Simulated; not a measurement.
# ThP (rocksalt): response to moved atoms and strain

Aim: move atoms of ThP (rocksalt) or strain its cell, and read the forces, the stress and the rise in energy.

Program: an electronic-structure code. Level of theory: DFT PBE with spin–orbit coupling, plane waves, PAW. These are calculated values, not measurements.

## 1. Starting point

Symmetry: Fm-3m, No. 225, cubic system. Conventional cell: a = 5.853 Å, b = 5.853 Å, c = 5.853 Å, α = 90.00°, β = 90.00°, γ = 90.00°. Th (site symmetry m-3m) has 6 P at 2.93 Å as nearest neighbours. Around P (site symmetry m-3m) lie 6 Th at 2.93 Å.

Coordinates:

```
Th P
1.0
     0.00000    2.92669    2.92669
     2.92669    0.00000    2.92669
     2.92669    2.92669    0.00000
Th P
1 1
Direct
  0.50000 0.50000 0.50000
  0.00000 0.00000 0.00000
```

An earlier run at PBE with spin–orbit coupling left this cell at 25.069 Å³/atom and -0.07 GPa (10×10×10 mesh).

The changes: atom 1 (Th) moved 0.2 Å along z; strain e1 = +0.01, atoms carried along.

## 2. Atom 1 (Th) moved 0.2 Å along z

Contents of input.yaml:

```yaml
crystal:
  lattice:
    - [0.0, 2.9266898314, 2.9266898314]
    - [2.9266898314, 0.0, 2.9266898314]
    - [2.9266898314, 2.9266898314, 0.0]
  atoms:
    - { symbol: Th, position: [0.5341682945, 0.5341682945, 0.4658317055] }
    - { symbol: P, position: [0.0, 0.0, 0.0] }
basis:
  ecutwfc: 420
  ecutrho_ratio: 4
kpoints:
  mp_grid: { grid: [10, 10, 10] }
hamiltonian:
  xc: pbe
scf:
  occupations: { method: gaussian, width: 0.05 }
output:
  forces: true
  stress: true
  eigenvalues: true
  populations: true
  hubbard: { sites: [{ species: Th, l: f }] }
magnetization:
  noncollinear: true
  spin_orbit: true
```

Standard output (excerpt; [...] marks lines left out):

```text
Warning: RAYON_NUM_THREADS=4 ignored (pool sized by the plan → 4); use --threads N
Th: projections on atomic orbitals take those of the free atom [Xe 4f14 5d10] 5f0 6s2 6p6 6d2 7s2, of charge +0.00 (hamiltonian.pseudopotentials.projection_atoms); the dataset's partial waves leave at most 4.1e-5 of an orbital's norm unspanned inside its sphere
[...]
Pseudopotentials: kind: paw_fr
Pseudopotential: Th, paw_fr, valence charge 12, recommended cutoff 420 eV (normal), Th.paw#standard-fr
Pseudopotential: P, paw_fr, valence charge 5, recommended cutoff 420 eV (normal), P.paw#standard-fr
Functional definition: PBE
[...]
non-collinear run that drives no moment, with spin-orbit: no starting moment large enough to seed its density (crystal.atoms[].spin), no starting occupations that ask for one, no magnetisation constraint and no magnetic field, so the semilocal B_xc is pinned to zero
Crystal: 2 atoms, lattice volume = 50.137 Å³
Basis set: ecut = 420 eV, 941 PW (Γ), exchange–correlation on 60×60×60 points (8 copies of the dense FFT grid, shifted against one another)
Bands: 26, of which v1, the nominal top of the filled ones, is band 17 counted from 1 (16 counted from 0)
Symmetry: 8 space group operations + 8 with time reversal
Magnetic group: BNS 107.228 (UNI 888), of the structure as read, at distance tolerance 3.7e-5 Å
k-points: 102 of 1000 (time reversal used)
Projection manifold: j_resolved (fully-relativistic pseudo-atomic orbitals)
[...]
SCF converged after 7 iterations
Magnetization: |M| = 0.0000 μB,  M = (+0.0000, +0.0000, +0.0000) μB
Absolute magnetization: 0.0000 μB (∫|m|)
  site 0: m = (+0.0000, +0.0000, +0.0000) μB, |m| = 0.0000 μB  (R = 1.12 Å)
  site 1: m = (+0.0000, +0.0000, +0.0000) μB, |m| = 0.0000 μB  (R = 1.12 Å)
Free energy (F): -14065.613393 eV
[...]
E sigma→0 (E₀):  -14065.612425 eV
Entropy (-TS):   -0.001937 eV (-0.968 meV/atom)
Fermi energy:    13.042286 eV
[...]
--- Forces (eV/Å), atoms counted from 1 ---
  atom   1  Th     0.00000000     0.00000000    -1.62553720
  atom   2  P     -0.00000000     0.00000000     1.62551008
[...]
--- Stress (GPa, compression-positive) ---
       -0.136262       0.000000       0.000000
        0.000000      -0.136262       0.000000
        0.000000      -0.000000       4.277795
  P = ⅓ Tr σ = 1.3351 GPa (13.351 kbar)
--- Band table (eV; the first three rows and the last of 102) ---
[... band rows left out ...]
[...]
--- Löwdin populations: 2 sites ---
  site symbol       q [e]
     0     Th     11.7737
     1      P      5.1609
  spilling = 0.003851 (of n_electrons = 17.000000)
--- Occupation matrices: 1 shell (Löwdin-built; ε = 2.00e-2, provisional) ---
  Th0 f_5F: site group C4v (4mm)
  Th0 f_5F spinor Tr n = 0.5568  λ = 0.024 0.024 0.027 0.027 0.029 0.029 0.030 0.030 0.051 0.051 0.057 0.057 0.061 0.061  [8× xyz 0.25 (T2u 0.74) E3/2(0.75) | 6× z3 0.33 (T1u 0.99) E1/2(0.67)]
  Tr n, λ and their labels are of the run-group-symmetrised matrices; stabiliser: 16 of 16 elements of G0×{1,Θ} (closed), max defect 2.5e-16 at τ = 4.2e-3
```

Run time: 27 s. Hardware: 4 threads of an x86-64 CPU, shared host; peak memory 0.74 GiB.

Result: volume 25.069 Å³/atom, pressure 1.34 GPa, no gap.

Forces on the atoms, as numbers:

```tsv
atom	x (eV/Å)	y (eV/Å)	z (eV/Å)
Th1	0.000	0.000	-1.626
P2	0.000	0.000	1.626
```

## 3. Strain e1 = +0.01, atoms carried along

input.yaml: that of step 2 with these lines changed.

```diff
@@ -3,6 +3,6 @@
     - [0.0, 2.9266898314, 2.9266898314]
-    - [2.9266898314, 0.0, 2.9266898314]
-    - [2.9266898314, 2.9266898314, 0.0]
+    - [2.9559567297, 0.0, 2.9266898314]
+    - [2.9559567297, 2.9266898314, 0.0]
   atoms:
-    - { symbol: Th, position: [0.5341682945, 0.5341682945, 0.4658317055] }
+    - { symbol: Th, position: [0.5, 0.5, 0.5] }
     - { symbol: P, position: [0.0, 0.0, 0.0] }
```

Standard output (excerpt; [...] marks lines left out):

```text
Warning: RAYON_NUM_THREADS=4 ignored (pool sized by the plan → 4); use --threads N
Th: projections on atomic orbitals take those of the free atom [Xe 4f14 5d10] 5f0 6s2 6p6 6d2 7s2, of charge +0.00 (hamiltonian.pseudopotentials.projection_atoms); the dataset's partial waves leave at most 4.1e-5 of an orbital's norm unspanned inside its sphere
[...]
[... 4 set-up lines as earlier in the session ...]
[...]
non-collinear run that drives no moment, with spin-orbit: no starting moment large enough to seed its density (crystal.atoms[].spin), no starting occupations that ask for one, no magnetisation constraint and no magnetic field, so the semilocal B_xc is pinned to zero
[...]
--- Forces (eV/Å), atoms counted from 1 ---
  atom   1  Th     0.00000000    -0.00000000    -0.00000000
  atom   2  P      0.00000000     0.00000000    -0.00000000
[...]
--- Stress (GPa, compression-positive) ---
       -2.511433       0.000000       0.000000
        0.000000      -0.453402       0.000000
        0.000000       0.000000      -0.453402
  P = ⅓ Tr σ = -1.1394 GPa (-11.394 kbar)
--- Band table (eV; the first three rows and the last of 102) ---
[... band rows left out ...]
[...]
--- Löwdin populations: 2 sites ---
  site symbol       q [e]
     0     Th     11.7490
     1      P      5.1871
  spilling = 0.003757 (of n_electrons = 17.000000)
--- Occupation matrices: 1 shell (Löwdin-built; ε = 2.00e-2, provisional) ---
  Th0 f_5F: site group D4h (4/mmm)
  Th0 f_5F spinor Tr n = 0.5492  λ = 0.023 0.023 0.027 0.027 0.028 0.028 0.029 0.029 0.050 0.050 0.057 0.057 0.059 0.059  [8× xyz 0.25 (T2u 0.74) E3/2u(0.75) | 6× z3 0.33 (T1u 0.99) E1/2u(0.67)]
  Tr n, λ and their labels are of the run-group-symmetrised matrices; stabiliser: 32 of 32 elements of G0×{1,Θ} (closed), max defect 2.5e-16 at τ = 4.2e-3
```

Run time: 25 s. Hardware: 4 threads of an x86-64 CPU, shared host; peak memory 0.71 GiB.

In short: volume 25.319 Å³/atom, pressure -1.14 GPa, no gap.

## 4. Results

| change | change of free energy (meV/atom) | largest force (eV/Å) | largest change of stress (GPa) |
| --- | --- | --- | --- |
| atom 1 (Th) moved 0.2 Å along z | 78.65 | 1.626 | 4.35 |
| strain e1 = +0.01, atoms carried along | 2.06 | 0.000 | 2.44 |

Moving atom 1 by 0.20 Å meets a restoring force of 1.626 eV/Å along the move, a force constant of about 8.1 eV/Å². The strain e1 = +0.01 changes that stress component by -2.44 GPa (compression positive), a ratio of 244 GPa; that is a secant over a finite strain with the atoms carried along, not the elastic constant. No change lowers the energy by more than 0.5 meV/atom; other distortions weren't tried.

Hardware for the timed run behind this: 4 threads of Arm Neoverse N1. The machine was shared with other jobs. The program was a development build.
